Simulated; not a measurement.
Formation energy of SrTl (CsCl-type structure)

Method: PBE, scalar-relativistic; no spin polarisation; PAW, 420 eV, 8×8×8 k-mesh, Gaussian smearing of 0.05 eV. The datasets are the program's generated set soft_2.

The start was a prototype's sites filled with these elements; the Crystallography Open Database holds the compound in this structure.

Symmetry: Pm-3m, No. 221, cubic system. Conventional cell: a = 4.111 Å, b = 4.111 Å, c = 4.111 Å, α = 90.00°, β = 90.00°, γ = 90.00°. Sr (site symmetry m-3m) is surrounded by 8 Tl at 3.56 Å. Around Tl (site symmetry m-3m) lie 8 Sr at 3.56 Å. (Neighbours are counted to 15 % beyond the shortest distance.)

The elements were computed in their standard states with the same datasets, cutoff and functional. Total energies depend on the potentials used, so only differences within one code and one set of settings carry meaning.

Energy of the relaxed cell (2 atoms, smearing extrapolated to zero): -14989.233 eV. Elements, in eV/atom: Sr -3544.220, Tl -11444.149.

Problem. What is the formation energy?

Solution. [-14989.233 − (1 × -3544.220 + 1 × -11444.149)] / 2 = -0.43 eV/atom, or -42 kJ per mole of atoms.

The value is for 0 K, without zero-point energy. A negative value shows stability against the elements alone, not against other compounds or structures.

With 23 valence electrons in the calculation's cell and no magnetic order, the bands, two electrons each, can't all be full or empty: band theory demands a metal.

For elements this heavy, spin–orbit coupling would shift levels and gaps; it isn't included here. The relaxed cell is 6 % larger in volume than the cell of this structure in the Crystallography Open Database (32.92 Å³/atom, 1966).

The PBE single point behind this (2 atoms in its input) needed 10 s of wall time on 2 threads of Arm Neoverse V1, with a peak memory of 0.36 GiB. The command was `dft run input.yaml --threads 2 --pin off --max-ram 2662MiB --backend cpu --events-out ev --progress --plain --runs-dir out`. The host was shared with other jobs. The program was a development build.
